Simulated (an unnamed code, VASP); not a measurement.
TaSi7 in VASP and in the unnamed code

File INCAR:

```
PREC = Accurate ; ENCUT = 600
EDIFF = 1E-6 ; ISMEAR = 0
SIGMA = 0.1 ; LREAL = False
LASPH = True ; NELM = 80
ALGO = Normal ; ISIF = 3
LWAVE = False ; LCHARG = False
GGA = PE ; IBRION = 2
NSW = 90 ; EDIFFG = -0.04
```

Contents of KPOINTS:

```
regular mesh
0
Gamma
  4 4 4
```

File POSCAR:

```
TaSi7
1.0
    0.0000000000      4.1106028700      4.1106028700
    4.1106028700      0.0000000000      4.1106028700
    4.1106028700      4.1106028700      0.0000000000
Ta Si
1 7
Direct
    0.0000000000      0.0000000000      0.0000000000
    0.6950264300      0.3049735700      0.3049735700
    0.3049735700      0.6950264300      0.6950264300
    0.3049735700      0.6950264300      0.3049735700
    0.6950264300      0.3049735700      0.6950264300
    0.3049735700      0.3049735700      0.6950264300
    0.6950264300      0.6950264300      0.3049735700
    0.5000000000      0.5000000000      0.5000000000
```

Input for the unnamed code:

```yaml
crystal:
  lattice:
    - [0.0, 4.11060287, 4.11060287]
    - [4.11060287, 0.0, 4.11060287]
    - [4.11060287, 4.11060287, 0.0]
  atoms:
    - { symbol: Ta, position: [0.0, 0.0, 0.0] }
    - { symbol: Si, position: [0.69502643, 0.30497357, 0.30497357] }
    - { symbol: Si, position: [0.30497357, 0.69502643, 0.69502643] }
    - { symbol: Si, position: [0.30497357, 0.69502643, 0.30497357] }
    - { symbol: Si, position: [0.69502643, 0.30497357, 0.69502643] }
    - { symbol: Si, position: [0.30497357, 0.30497357, 0.69502643] }
    - { symbol: Si, position: [0.69502643, 0.69502643, 0.30497357] }
    - { symbol: Si, position: [0.5, 0.5, 0.5] }
basis:
  ecutwfc: 420
kpoints:
  mp_grid: { grid: [4, 4, 4] }
hamiltonian:
  xc: pbe
scf:
  occupations: { method: gaussian, width: 0.1 }
  lower_state_search: "off"
output:
  forces: true
  stress: true
  eigenvalues: true
relax:
  adjacent_minimum: "off"
  f_tol: 0.04
  max_steps: 70
  cell: { stress_tol: 0.4 }
```

Alike in both runs: task relaxation of cell and atoms; functional PBE; k mesh 4 × 4 × 4; occupations gaussian, width 0.1 eV; no spin polarisation.

```csv
,VASP,unnamed code
version,VASP 6.6.1,unnamed code
potentials or method,"VASP PAW PBE potentials, release 64 (Ta_pv, Si)","scalar-relativistic, plane waves, PAW"
plane-wave cutoff (eV),600,420
valence electrons in the cell,39,41
```

The unnamed code gave:

- gap on the k mesh at the Fermi level, each at its own relaxed structure (eV): none
- relaxed volume (Å³/atom): 27.21
- relaxed cell length with the largest relative difference (Å): 6.752
- energy change over the relaxation (meV/atom): -4886

Question: Estimate VASP's values.

Answer: gap on the k mesh at the Fermi level, each at its own relaxed structure (eV): none; relaxed volume (Å³/atom): 27.28; relaxed cell length with the largest relative difference (Å): 6.758; energy change over the relaxation (meV/atom): -4833.

A gap of «none» marks a metal or a gap that the smearing closes. The two sets of potentials don't hold the same shells in valence.

Caveats: the volume moved by over 15 % (VASP). Spin-orbit coupling is left out, which matters for the levels of Ta.

Time and hardware:

|  | VASP | unnamed code |
| --- | --- | --- |
| wall time | not given | 30 s |
| run on | 1 core | 1 thread |
| processor | Intel Xeon 6975P-C (Granite Rapids) | Arm Neoverse V1 |
| launch command | `mpirun -np 1 vasp_std > vasp.out` | `dft run input.yaml --threads 1 --pin off --max-ram 2048MiB --backend cpu --events-out ev --progress --plain --runs-dir out` |

Each run was timed once on a host shared with other jobs, which can slow it. The unnamed code's time covers its whole relaxation, of 9 steps. The unnamed code was a development build.
